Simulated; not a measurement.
The calculation used DFT PBE, scalar-relativistic, plane waves, PAW. Settings: cutoff 420 eV, Γ-centred meshes spaced at most about 0.3 Å⁻¹, and about 0.25 Å⁻¹ or finer for metals (2π included), Gaussian smearing. No spin polarisation in the final relaxations.

All energies are static (0 K, no zero-point motion). All come from trial cells, and lower structures may exist.

Question: Which of these relaxed structures of B2Te is the lowest in energy?
1. Space group F-43m (No. 216), cubic, a = 7.581 Å. Around B lie 3 B at 1.69 Å, 1 Te at 2.25 Å and 3 Te at 3.30 Å; Te on its first site has 4 Te at 3.28 Å and 12 B at 3.30 Å; Te on its second site is surrounded by 4 B at 2.25 Å and 4 Te at 3.28 Å.
2. Space group P6_3mc (No. 186), hexagonal, a = 3.117 Å, c = 10.798 Å. B on its first site has 3 B at 1.80 Å; B on its second site is surrounded by 3 B at 1.80 Å and 1 Te at 2.24 Å; around Te lies 1 B at 2.24 Å.
3. Space group P6/mmm (No. 191), hexagonal, a = 3.123 Å, c = 4.732 Å. Around B lie 3 B at 1.80 Å and 6 Te at 2.97 Å; Te is surrounded by 12 B at 2.97 Å and 6 Te at 3.12 Å.
4. Space group P6/mmm (No. 191), hexagonal, a = 3.447 Å, c = 10.368 Å. B on a site of symmetry mmm has 4 B at 1.72 Å; around B on a site of symmetry 6/mmm lie 2 Te at 2.03 Å; Te has 1 B at 2.03 Å.

Answer: 2. It has space group P6_3mc (No. 186); the next, 3, with space group P6/mmm (No. 191), lies 197 meV/atom higher. Counting all near atoms (for each partner element, those within 1.25 times its shortest distance or 1.15 times the sum of covalent radii, where it is the nearest in units of that sum or under 1.3; a slash parts the counts of unlike sites), the lowest has B 3/4, Te 7 and the next has B 3, Te 6. The lowest and the next both hold B–B nets. Even the lowest lies +0.68 eV/atom against the elements.

Weakly bound directions are ill-defined at this level, which has no dispersion term (P6_3mc, P6/mmm at 13.3 Å³/atom, P6/mmm at 17.8 Å³/atom), and this can change margins and order among such cells. Spin–orbit coupling, which can matter for Te, is left out. Cells relaxed within their symmetry can be saddle points. Some types were kept out of the candidates beforehand, so the set may lack a known form.

Run times: 4 of the runs behind this (PBE cell relaxation; inputs of 3 to 6 atoms) needed 46 s to 2 min of wall time each, on one thread of Arm Neoverse N1. Launch command: `dft run input.yaml --threads 1 --pin off --max-ram 2560MiB --backend cpu --events-out ev --progress --plain --runs-dir out`. The hosts were shared with other jobs. The program was a development build.
